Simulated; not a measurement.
**LaSi (FeB type): response to moved atoms and strain**

Aim: move atoms of LaSi (FeB type) or strain its cell, and read the forces, the stress and the rise in energy.

Computed with an electronic-structure code (DFT PBE, scalar-relativistic, plane waves, PAW, unless a step's input says otherwise).

2 further runs of the same task are left out: 2 that didn't finish.

## 1. The structure to begin with

It takes space group Pnma (No. 62, orthorhombic). The conventional cell has a = 8.454 Å, b = 4.011 Å, c = 6.059 Å, α = 90.00°, β = 90.00°, γ = 90.00°. La (site symmetry m) has 7 Si at 3.15 to 3.30 Å as nearest neighbours. Si (site symmetry m) has 2 Si at 2.52 Å and 7 La at 3.15 to 3.30 Å as nearest neighbours.

As a file:

```
La Si
1.0
     8.45420    0.00000    0.00000
     0.00000    4.01069    0.00000
     0.00000    0.00000    6.05930
La Si
4 4
Direct
  0.82012 0.25000 0.11375
  0.32012 0.25000 0.38625
  0.17988 0.75000 0.88625
  0.67988 0.75000 0.61375
  0.96674 0.25000 0.61660
  0.46674 0.25000 0.88340
  0.03326 0.75000 0.38340
  0.53326 0.75000 0.11660
```

This cell comes from an earlier session at PBE: 25.682 Å³/atom at 0.00 GPa, on a 4×8×6 mesh.

The changes: atom 8 (Si) moved 0.02 Å along x; atom 3 (La) moved 0.02 Å along y; strain e3 = -0.01, atoms carried along; strain e5 = -0.02, atoms carried along; all atoms moved at random (σ = 0.15 Å), cell strained at random (1 %); all atoms moved at random (σ = 0.06 Å), cell strained at random (1 %).

## 2. Atom 8 (Si) moved 0.02 Å along x

The input, input.yaml:

```yaml
crystal:
  lattice:
    - [8.4541976744, 0.0, 0.0]
    - [0.0, 4.0106926519, 0.0]
    - [0.0, 0.0, 6.0592952057]
  atoms:
    - { symbol: La, position: [0.8201191987, 0.25, 0.1137525727] }
    - { symbol: La, position: [0.3201191987, 0.25, 0.3862474273] }
    - { symbol: La, position: [0.1798808013, 0.75, 0.8862474273] }
    - { symbol: La, position: [0.6798808013, 0.75, 0.6137525727] }
    - { symbol: Si, position: [-0.0332610645, 0.25, 0.6165985161] }
    - { symbol: Si, position: [0.4667389355, 0.25, 0.8834014839] }
    - { symbol: Si, position: [1.0332610645, 0.75, 0.3834014839] }
    - { symbol: Si, position: [0.5356267532, 0.75, 0.1165985161] }
basis:
  ecutwfc: 420
  ecutrho_ratio: 4
kpoints:
  mp_grid: { grid: [4, 8, 6] }
hamiltonian:
  xc: pbe
scf:
  occupations: { method: gaussian, width: 0.05 }
output:
  forces: true
  stress: true
  eigenvalues: true
  write_density: true
  write_potential: true
  elf: true
  volumetric_format: npy
```

Run with:

```console
$ dft run input.yaml --threads 4 --pin off --max-ram 8192MiB --backend cpu --events-out ev --progress --plain --runs-dir out
```

Standard output:

```text
Warning: RAYON_NUM_THREADS=4 ignored (pool sized by the plan → 4); use --threads N
Engine: dft, aarch64-unknown-linux-gnu
Pseudopotentials: kind: paw
Pseudopotential: La, paw, valence charge 11, recommended cutoff 420 eV (normal), La.paw
Pseudopotential: Si, paw, valence charge 4, recommended cutoff 420 eV (normal), Si.paw
Functional definition: PBE
  parameter kappa = 0.804
  parameter beta = 0.06672455060314922
  exchange = pbe_x(kappa = kappa, mu = beta*pi^2/3)
  correlation = pbe_c(beta = beta)
Crystal: 8 atoms, lattice volume = 205.454 Å³
Basis set: ecut = 420 eV, 4001 PW (Γ), exchange–correlation on 120×54×90 points (8 copies of the dense FFT grid, shifted against one another)
Bands: 38, of which v1, the nominal top of the filled ones, is band 30 counted from 1 (29 counted from 0)
Symmetry: 2 space group operations
Space group: Pm (ITA 6), of the structure as read, at distance tolerance 5.9e-5 Å
k-points: 70 of 192 (time reversal used)
Non-local potential: La, projectors of the file, l = 0: 3, l = 1: 2, l = 2: 2, l = 3: 3
Non-local potential: Si, projectors of the file, l = 0: 2, l = 1: 2, l = 2: 2
PAW form: soft (Blöchl's): semilocal exchange-correlation on the pseudo side does not see the compensation charge
PAW one-centre angular grid: La, 590 points (default); XC on 64 Gauss nodes
PAW one-centre angular grid: Si, 110 points (default); XC on 64 Gauss nodes
Initial density: superposition of atomic densities (neutral atoms: chi_scale 0, normalization atom), corrected by the library's trained network
Initial wavefunctions: pseudopotential atomic-orbital guess
Functional: x = pbe(κ = 0.804, μ = 0.2195149727645171), c = pbe(β = 0.06672455060314922)
SCF iter   1: F=—  HF=-27549.523531 eV  |F-HF|=—  |Δ(HF+E_count)|=         —  Δρ=2.90e-3  dr2=2.46e-2  ethr=1.77e-3  ⟨swp⟩=7.1  Hψ=13736  notcnv=0  defer=2
preconditioner: auto → Kerker (q_TF=auto, 2.222 Å⁻¹)  [metal: Δε(μ)=0.013 eV  Ē_g=10.401 eV  σ=0.050 eV  W_gap=0.15  n_scr=42 (ndim 8)  ℏωp=18.7 eV  f_vac=0.000  D(μ)=5.57/eV (n_scr^D=42)]
SCF iter   2: F=—  HF=-27549.518438 eV  |F-HF|=—  |Δ(HF+E_count)|=   5.09e-3  Δρ=1.69e-3  dr2=7.87e-3  ethr=4.10e-5  ⟨swp⟩=2.3  Hψ=5037  notcnv=0  defer=56
SCF iter   3: F=—  HF=-27549.518362 eV  |F-HF|=—  |Δ(HF+E_count)|=   7.60e-5  Δρ=3.15e-4  dr2=4.17e-4  ethr=1.31e-5  ⟨swp⟩=3.1  Hψ=4970  notcnv=0  defer=56
SCF iter   4: F=—  HF=-27549.518314 eV  |F-HF|=—  |Δ(HF+E_count)|=   4.75e-5  Δρ=1.12e-4  dr2=3.84e-5  ethr=6.94e-7  ⟨swp⟩=2.0  Hψ=3348  notcnv=0  defer=56
SCF iter   5: F=—  HF=-27549.518327 eV  |F-HF|=—  |Δ(HF+E_count)|=   1.25e-5  Δρ=2.30e-5  dr2=1.12e-6  ethr=6.40e-8  ⟨swp⟩=2.3  Hψ=3705  notcnv=0  defer=61
SCF iter   6: F=-27549.518327 eV  HF=-27549.518327 eV  |F-HF|=2.00e-8  |Δ(HF+E_count)|=   2.97e-7  Δρ=4.40e-6  dr2=7.01e-8  ethr=1.67e-10  ⟨swp⟩=17.6  Hψ=22622  notcnv=0
SCF 1 converged in 6 iterations: F = -27549.518327 eV  dr2 = 7.01e-8
SCF converged after 6 iterations
Free energy (F): -27549.518327 eV
Harris-Foulkes:  -27549.518327 eV  (|F-HF|=2.00e-8)
Internal energy: -27549.511535 eV  (E = F + TS)
E sigma→0 (E₀):  -27549.514931 eV
Entropy (-TS):   -0.006792 eV (-0.849 meV/atom)
Fermi energy:    10.648519 eV
--- Per-component energies (eV) ---
  E_band       = -104.410055
  E_kinetic    = 930.885515
  E_local      = -1341.380421  (includes V_loc(G=0)·N_el)
  E_nonlocal   = 481.613641
  E_hartree    = 433.179454
  E_xc         = -780.294345
  E_vxc        = -780.183083  (∫ρ·V_xc dr)
  E_paw        = -23714.490940  (= ΣΔE_a)
  E_vpaw       = -261.706846  (= ΣTr[D̂ρ^β])
  E_aug_tail   = 0.000026  (compensation charges beyond the density's cutoff)
  E_ewald      = -3559.024467
  E_smearing   = -0.006792  (= −TS)
  E_closure    = 0.000000  (closes the sum)
  Σ components = -27549.518327   (vs F -27549.518327, Δ=0.00e0)
--- Forces (eV/Å), atoms counted from 1 ---
  atom   1  La     0.03964075     0.00000000    -0.00818841
  atom   2  La     0.02339944     0.00000000    -0.01747007
  atom   3  La     0.01801701     0.00000000     0.00775662
  atom   4  La     0.00663133     0.00000000    -0.00153922
  atom   5  Si     0.00102327     0.00000000     0.00274678
  atom   6  Si     0.01052564     0.00000000     0.01364560
  atom   7  Si     0.01100053     0.00000000     0.00373777
  atom   8  Si    -0.11023979     0.00000000    -0.00069008
  max |Σ_I F_I| component: 1.81e-6 eV/Å
--- Stress (GPa, compression-positive) ---
        0.019553       0.000000      -0.002542
        0.000000      -0.018383       0.000000
       -0.002542       0.000000      -0.005139
  P = ⅓ Tr σ = -0.0013 GPa (-0.013 kbar)
--- Band table (eV; the first three rows and the last of 70) ---
  k-point 0: bands = ["-21.9010", "-21.8487", "-21.7857", "-21.7477", "-6.0516", "-6.0359", "-6.0115", "-5.7355", "-5.5909", "-5.5288", "-5.4277", "-5.4069", "-5.2548", "-5.2483", "-5.2180", "-5.1659", "0.9541", "1.8675", "5.2446", "5.7457", "7.0097", "8.1611", "8.1852", "8.5443", "8.9159", "8.9716", "9.5835", "9.8475", "10.9601", "11.0172", "11.3560", "11.4812", "11.5343", "11.5345", "11.7865", "11.8548", "11.9124", "12.2383"]
  k-point 1: bands = ["-21.8934", "-21.8420", "-21.7935", "-21.7545", "-6.1295", "-5.9950", "-5.8757", "-5.8104", "-5.5737", "-5.5109", "-5.4186", "-5.3913", "-5.3100", "-5.2736", "-5.2264", "-5.1827", "1.0541", "1.8334", "5.3059", "5.6943", "7.0586", "8.1720", "8.4084", "8.4246", "8.8612", "8.9738", "9.3695", "10.0221", "10.5130", "11.0653", "11.1514", "11.5291", "11.5581", "11.5946", "11.8341", "11.9319", "11.9855", "12.0047"]
  k-point 2: bands = ["-21.8725", "-21.8238", "-21.8147", "-21.7731", "-6.1423", "-5.9489", "-5.8863", "-5.6995", "-5.6028", "-5.4618", "-5.4326", "-5.3915", "-5.3484", "-5.3247", "-5.2744", "-5.2280", "1.2937", "1.7296", "5.4268", "5.5756", "7.3974", "8.1106", "8.2327", "8.6184", "8.6203", "9.0713", "9.3238", "9.9459", "10.0596", "10.6640", "10.9335", "11.4079", "11.7038", "11.7701", "11.8983", "11.9995", "12.0784", "12.1845"]
  k-point 69: bands = ["-21.7960", "-21.7955", "-21.7857", "-21.7817", "-6.0829", "-6.0816", "-6.0773", "-6.0752", "-5.5814", "-5.5812", "-5.5757", "-5.5752", "-5.3523", "-5.3521", "-5.3438", "-5.3426", "3.2086", "3.2103", "3.2214", "3.2246", "7.7963", "7.8010", "7.8027", "7.8072", "9.0177", "9.0205", "9.0246", "9.0263", "10.4031", "10.4039", "10.4096", "10.4121", "11.9907", "11.9912", "11.9923", "12.0010", "12.3237", "12.3272"]
```

Run time: 21 s. Hardware: 4 threads of Arm Neoverse V1, shared host; peak memory 0.76 GiB.

In short: volume 25.682 Å³/atom, pressure 0.00 GPa, a metal on this mesh.

Forces on the atoms, as numbers:

```
atom  x (eV/Å)  y (eV/Å)  z (eV/Å)
 La1     0.040     0.000    -0.008
 La2     0.023     0.000    -0.017
 La3     0.018     0.000     0.008
 La4     0.007     0.000    -0.002
 Si5     0.001     0.000     0.003
 Si6     0.011     0.000     0.014
 Si7     0.011     0.000     0.004
 Si8    -0.110     0.000    -0.001
```

Density in a lattice plane of the grid's cell (edges 8.45 and 6.06 Å, at 0.250 of the third edge), which holds La and Si.

Values in e/Å³, 8 rows by 12 columns:
```
0.14 0.10 0.08 0.11 0.30 0.24 0.15 0.34 0.13 0.12 0.17 0.16
0.40 0.24 0.11 0.09 0.19 0.38 0.40 0.24 0.11 0.09 0.19 0.38
0.14 0.33 0.13 0.12 0.18 0.16 0.14 0.10 0.08 0.11 0.30 0.25
0.34 0.23 0.18 1.04 1.49 0.62 0.09 0.07 0.07 0.10 0.21 0.36
0.15 0.11 0.26 1.62 1.37 1.29 0.13 0.07 0.07 0.09 0.15 0.16
0.09 0.08 0.12 0.75 1.24 0.42 0.09 0.08 0.13 0.74 1.23 0.43
0.12 0.07 0.07 0.09 0.14 0.16 0.15 0.11 0.26 1.63 1.35 1.28
0.09 0.07 0.07 0.10 0.21 0.37 0.34 0.23 0.18 1.05 1.55 0.62
```
Columns run along the first of these edges and rows up along the second, over one cell in 12 and 8 even steps from the bottom left corner. Atoms in the plane (fractional): La at (0.82, 0.11), La at (0.32, 0.39), Si at (0.97, 0.62), Si at (0.47, 0.88).

ELF in the same plane.

Values, 8 rows by 12 columns:
```
0.60 0.40 0.14 0.39 0.85 0.42 0.35 0.80 0.42 0.12 0.15 0.26
0.84 0.81 0.41 0.33 0.72 0.83 0.84 0.82 0.41 0.33 0.72 0.83
0.32 0.79 0.42 0.12 0.16 0.27 0.59 0.40 0.14 0.38 0.85 0.45
0.48 0.53 0.15 0.82 0.79 0.67 0.13 0.28 0.21 0.40 0.78 0.66
0.34 0.21 0.26 0.73 0.05 0.85 0.16 0.40 0.29 0.13 0.18 0.26
0.10 0.25 0.15 0.75 0.83 0.48 0.10 0.26 0.15 0.76 0.83 0.47
0.14 0.40 0.29 0.13 0.17 0.26 0.34 0.21 0.27 0.72 0.01 0.84
0.11 0.27 0.21 0.41 0.79 0.68 0.49 0.54 0.15 0.84 0.81 0.67
```
Columns run along the first of these edges and rows up along the second, over one cell in 12 and 8 even steps from the bottom left corner. Atoms in the plane (fractional): La at (0.82, 0.11), La at (0.32, 0.39), Si at (0.97, 0.62), Si at (0.47, 0.88).

Both are smooth fields of the valence electrons: close to the nuclei they are not physical.

Outside the cores ELF peaks at 0.87 beside Si, off the lines to its neighbours, 1.0 Å from Si; 0.84 in the shell around Si, 1.0 Å from Si; 0.80 on the Si–Si line, 1.1 Å from Si.

## 3. Atom 3 (La) moved 0.02 Å along y

Edit input.yaml of step 2 so:

```diff
@@ -8,3 +8,3 @@
     - { symbol: La, position: [0.3201191987, 0.25, 0.3862474273] }
-    - { symbol: La, position: [0.1798808013, 0.75, 0.8862474273] }
+    - { symbol: La, position: [0.1798808013, 0.7549866698, 0.8862474273] }
     - { symbol: La, position: [0.6798808013, 0.75, 0.6137525727] }
@@ -13,3 +13,3 @@
     - { symbol: Si, position: [1.0332610645, 0.75, 0.3834014839] }
-    - { symbol: Si, position: [0.5356267532, 0.75, 0.1165985161] }
+    - { symbol: Si, position: [0.5332610645, 0.75, 0.1165985161] }
 basis:
@@ -27,5 +27 @@
   eigenvalues: true
-  write_density: true
-  write_potential: true
-  elf: true
-  volumetric_format: npy
```

Run with:

```console
$ dft run input.yaml --threads 4 --pin off --max-ram 8192MiB --backend cpu --events-out ev --progress --plain --runs-dir out
```

Standard output (excerpt; [...] marks lines left out):

```text
Warning: RAYON_NUM_THREADS=4 ignored (pool sized by the plan → 4); use --threads N
[...]
[... 4 set-up lines as earlier in the session ...]
[...]
Crystal: 8 atoms, lattice volume = 205.454 Å³
Basis set: ecut = 420 eV, 4001 PW (Γ), exchange–correlation on 120×54×90 points (8 copies of the dense FFT grid, shifted against one another)
Bands: 38, of which v1, the nominal top of the filled ones, is band 30 counted from 1 (29 counted from 0)
Symmetry: 1 space group operations
Space group: P1 (ITA 1), of the structure as read, at distance tolerance 5.9e-5 Å
k-points: 100 of 192 (time reversal used)
[...]
SCF converged after 6 iterations
Free energy (F): -27549.518462 eV
[...]
E sigma→0 (E₀):  -27549.515003 eV
Entropy (-TS):   -0.006919 eV (-0.865 meV/atom)
Fermi energy:    10.650757 eV
[...]
--- Forces (eV/Å), atoms counted from 1 ---
  atom   1  La     0.00074644     0.00613025    -0.00025200
  atom   2  La     0.00071847     0.01638490     0.00030469
  atom   3  La    -0.00109913    -0.09439963     0.00079375
  atom   4  La    -0.00071803     0.00388452    -0.00035940
  atom   5  Si    -0.00262383     0.02721097     0.00194099
  atom   6  Si    -0.00114533     0.03127179    -0.00248116
  atom   7  Si     0.00200851     0.00412640    -0.00262582
  atom   8  Si     0.00211359     0.00539143     0.00267878
[...]
--- Stress (GPa, compression-positive) ---
        0.007823       0.033816       0.001375
        0.033816      -0.016110      -0.043078
        0.001375      -0.043078       0.002351
  P = ⅓ Tr σ = -0.0020 GPa (-0.020 kbar)
--- Band table (eV; the first three rows and the last of 100) ---
[...]
```

Run time: 21 s. Hardware: 4 threads of Arm Neoverse V1, shared host; peak memory 0.89 GiB.

Result: volume 25.682 Å³/atom, pressure 0.00 GPa, a metal on this mesh.

Forces on the atoms, as numbers:

```
atom  x (eV/Å)  y (eV/Å)  z (eV/Å)
 La1     0.001     0.006     0.000
 La2     0.001     0.016     0.000
 La3    -0.001    -0.094     0.001
 La4    -0.001     0.004     0.000
 Si5    -0.003     0.027     0.002
 Si6    -0.001     0.031    -0.002
 Si7     0.002     0.004    -0.003
 Si8     0.002     0.005     0.003
```

## 4. Strain e3 = -0.01, atoms carried along

Edit input.yaml of step 3 so:

```diff
@@ -4,3 +4,3 @@
     - [0.0, 4.0106926519, 0.0]
-    - [0.0, 0.0, 6.0592952057]
+    - [0.0, 0.0, 5.9987022536]
   atoms:
@@ -8,3 +8,3 @@
     - { symbol: La, position: [0.3201191987, 0.25, 0.3862474273] }
-    - { symbol: La, position: [0.1798808013, 0.7549866698, 0.8862474273] }
+    - { symbol: La, position: [0.1798808013, 0.75, 0.8862474273] }
     - { symbol: La, position: [0.6798808013, 0.75, 0.6137525727] }
```

Run with:

```console
$ dft run input.yaml --threads 4 --pin off --max-ram 8192MiB --backend cpu --events-out ev --progress --plain --runs-dir out
```

Standard output (excerpt; [...] marks lines left out):

```text
Warning: RAYON_NUM_THREADS=4 ignored (pool sized by the plan → 4); use --threads N
[...]
[... 4 set-up lines as earlier in the session ...]
[...]
Crystal: 8 atoms, lattice volume = 203.399 Å³
Basis set: ecut = 420 eV, 3961 PW (Γ), exchange–correlation on 120×54×90 points (8 copies of the dense FFT grid, shifted against one another)
Bands: 38, of which v1, the nominal top of the filled ones, is band 30 counted from 1 (29 counted from 0)
Symmetry: 8 space group operations
Space group: Pnma (ITA 62), of the structure as read, at distance tolerance 5.9e-5 Å
k-points: 60 of 192
[...]
SCF iter   1: F=—  HF=-27549.516670 eV  |F-HF|=—  |Δ(HF+E_count)|=         —  Δρ=2.93e-3  dr2=2.62e-2  ethr=1.77e-3  ⟨swp⟩=7.0  Hψ=11719  notcnv=0
[...]
SCF converged after 6 iterations
Free energy (F): -27549.510911 eV
[...]
E sigma→0 (E₀):  -27549.507211 eV
Entropy (-TS):   -0.007401 eV (-0.925 meV/atom)
Fermi energy:    10.780422 eV
[...]
--- Forces (eV/Å), atoms counted from 1 ---
  atom   1  La    -0.02795944     0.00000000    -0.00701184
  atom   2  La    -0.02795944     0.00000000     0.00701184
  atom   3  La     0.02795944     0.00000000     0.00701184
  atom   4  La     0.02795944     0.00000000    -0.00701184
  atom   5  Si    -0.00512824     0.00000000     0.02629628
  atom   6  Si    -0.00512824     0.00000000    -0.02629628
  atom   7  Si     0.00512824     0.00000000    -0.02629628
  atom   8  Si     0.00512824     0.00000000     0.02629628
[...]
--- Stress (GPa, compression-positive) ---
        0.427296       0.000000       0.000000
        0.000000       0.329439       0.000000
        0.000000       0.000000       1.333792
  P = ⅓ Tr σ = 0.6968 GPa (6.968 kbar)
--- Band table (eV; the first three rows and the last of 60) ---
[...]
```

It took 11 s on 4 threads of Arm Neoverse V1, shared host; peak memory 0.8 GiB.

Result: volume 25.425 Å³/atom, pressure 0.70 GPa, no gap.

Forces on the atoms, as numbers:

```
atom  x (eV/Å)  y (eV/Å)  z (eV/Å)
 La1    -0.028     0.000    -0.007
 La2    -0.028     0.000     0.007
 La3     0.028     0.000     0.007
 La4     0.028     0.000    -0.007
 Si5    -0.005     0.000     0.026
 Si6    -0.005     0.000    -0.026
 Si7     0.005     0.000    -0.026
 Si8     0.005     0.000     0.026
```

## 5. Strain e5 = -0.02, atoms carried along

Edit input.yaml of step 4 so:

```diff
@@ -2,5 +2,5 @@
   lattice:
-    - [8.4541976744, 0.0, 0.0]
+    - [8.4541976744, 0.0, -0.0845419767]
     - [0.0, 4.0106926519, 0.0]
-    - [0.0, 0.0, 5.9987022536]
+    - [-0.0605929521, 0.0, 6.0592952057]
   atoms:
```

Run with:

```console
$ dft run input.yaml --threads 4 --pin off --max-ram 8192MiB --backend cpu --events-out ev --progress --plain --runs-dir out
```

Standard output (excerpt; [...] marks lines left out):

```text
Warning: RAYON_NUM_THREADS=4 ignored (pool sized by the plan → 4); use --threads N
[...]
[... 4 set-up lines as earlier in the session ...]
[...]
Crystal: 8 atoms, lattice volume = 205.433 Å³
Basis set: ecut = 420 eV, 4025 PW (Γ), exchange–correlation on 120×54×90 points (8 copies of the dense FFT grid, shifted against one another)
Bands: 38, of which v1, the nominal top of the filled ones, is band 30 counted from 1 (29 counted from 0)
Symmetry: 4 space group operations
Space group: P21/m (ITA 11), of the structure as read, at distance tolerance 5.9e-5 Å
k-points: 70 of 192
[...]
SCF iter   1: F=—  HF=-27549.514126 eV  |F-HF|=—  |Δ(HF+E_count)|=         —  Δρ=2.91e-3  dr2=2.50e-2  ethr=1.77e-3  ⟨swp⟩=7.1  Hψ=13695  notcnv=0
[...]
SCF converged after 6 iterations
Free energy (F): -27549.508682 eV
[...]
E sigma→0 (E₀):  -27549.505027 eV
Entropy (-TS):   -0.007311 eV (-0.914 meV/atom)
Fermi energy:    10.652648 eV
[...]
--- Forces (eV/Å), atoms counted from 1 ---
  atom   1  La    -0.00186692     0.00000000    -0.04144334
  atom   2  La    -0.00070689     0.00000000    -0.03889038
  atom   3  La     0.00186692     0.00000000     0.04144334
  atom   4  La     0.00070689     0.00000000     0.03889038
  atom   5  Si    -0.00046602     0.00000000    -0.04198178
  atom   6  Si    -0.00659854     0.00000000    -0.04200571
  atom   7  Si     0.00046602     0.00000000     0.04198178
  atom   8  Si     0.00659854     0.00000000     0.04200571
[...]
--- Stress (GPa, compression-positive) ---
        0.023825       0.000000       0.834624
        0.000000      -0.009121       0.000000
        0.834624       0.000000       0.020495
  P = ⅓ Tr σ = 0.0117 GPa (0.117 kbar)
--- Band table (eV; the first three rows and the last of 70) ---
[...]
```

Run time: 12 s. Hardware: 4 threads of Arm Neoverse V1, shared host; peak memory 0.83 GiB.

This gives: volume 25.679 Å³/atom, pressure 0.01 GPa, metallic.

Forces on the atoms, as numbers:

```
atom  x (eV/Å)  y (eV/Å)  z (eV/Å)
 La1    -0.002     0.000    -0.041
 La2    -0.001     0.000    -0.039
 La3     0.002     0.000     0.041
 La4     0.001     0.000     0.039
 Si5     0.000     0.000    -0.042
 Si6    -0.007     0.000    -0.042
 Si7     0.000     0.000     0.042
 Si8     0.007     0.000     0.042
```

(Continued in part 2 of 2.)
